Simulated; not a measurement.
Level of theory: DFT PBE, scalar-relativistic, plane waves, PAW. All cells share a 420 eV cutoff and Γ-centred k meshes spaced at most about 0.3 Å⁻¹ (about 0.25 or finer for metals, 2π included). No spin polarisation in the final relaxations.

All energies are static (0 K, no zero-point motion).

Compare these two cells of Ga2GeO, each relaxed at this level.

A.

```cif
data_structure
_symmetry_space_group_name_H-M 'P4/mmm'
_symmetry_Int_Tables_number 123
_cell_length_a 3.5741
_cell_length_b 3.5741
_cell_length_c 4.9225
_cell_angle_alpha 90.000
_cell_angle_beta 90.000
_cell_angle_gamma 90.000
_cell_volume 62.88
loop_
_atom_site_label
_atom_site_type_symbol
_atom_site_symmetry_multiplicity
_atom_site_Wyckoff_symbol
_atom_site_fract_x
_atom_site_fract_y
_atom_site_fract_z
_atom_site_occupancy
Ga1 Ga 1 b 0.00000 0.00000 0.50000 1
Ga2 Ga 1 c 0.50000 0.50000 0.00000 1
Ge1 Ge 1 a 0.00000 0.00000 0.00000 1
O1 O 1 d 0.50000 0.50000 0.50000 1
```

B.

```cif
data_structure
_symmetry_space_group_name_H-M 'P4/mmm'
_symmetry_Int_Tables_number 123
_cell_length_a 2.8018
_cell_length_b 2.8018
_cell_length_c 8.0376
_cell_angle_alpha 90.000
_cell_angle_beta 90.000
_cell_angle_gamma 90.000
_cell_volume 63.10
loop_
_atom_site_label
_atom_site_type_symbol
_atom_site_symmetry_multiplicity
_atom_site_Wyckoff_symbol
_atom_site_fract_x
_atom_site_fract_y
_atom_site_fract_z
_atom_site_occupancy
Ga1 Ga 2 h 0.50000 0.50000 0.17876 1
Ge1 Ge 1 b 0.00000 0.00000 0.50000 1
O1 O 1 a 0.00000 0.00000 0.00000 1
```

Question: Which would you expect to be lower, and how large is the difference?

Answer: A is lower, by 88 meV/atom. A has space group P4/mmm (No. 123), 15.7 Å³/atom and no gap on its mesh; B has space group P4/mmm (No. 123), 15.8 Å³/atom and no gap. Counting Ga or Ge atoms around O (for each partner element, those within 1.25 times its shortest distance or 1.15 times the sum of covalent radii, where it is the nearest in units of that sum or under 1.3; the shortest distance is added where it is long for a bond), A has O 6 from 2.5 Å and B has O 8 from 2.4 Å. In A, Ga on its first site is surrounded by 2 Ge at 2.46 Å and 4 O at 2.53 Å; Ge is surrounded by 6 Ga at 2.46–2.53 Å; O has 6 Ga at 2.46–2.53 Å; 1 more site not described. In B, around Ga lie 4 O at 2.45 Å, 5 Ga at 2.80–2.87 Å and 4 Ge at 3.25 Å; Ge is surrounded by 4 Ge at 2.80 Å and 8 Ga at 3.25 Å; around O lie 8 Ga at 2.45 Å and 4 O at 2.80 Å. Both come from invented guesses. A third cell relaxed alike, in P-6m2, lies 124 meV/atom below the lower of the two.

No dispersion correction is applied, so the spacing and binding between layers, chains or molecules are poorly described (P4/mmm at 15.8 Å³/atom), and this can change margins and order among such cells. Cells relaxed within their symmetry can be saddle points.

Run times: 3 of the runs behind this (PBE cell relaxation; inputs of 4 atoms) needed 74 s to 8.9 min of wall time each, on one thread of Arm Neoverse V1. Launch command: `dft run input.yaml --threads 1 --pin off --max-ram 2560MiB --backend cpu --events-out ev --progress --plain --runs-dir out`. The hosts were shared, and the program was a development build.
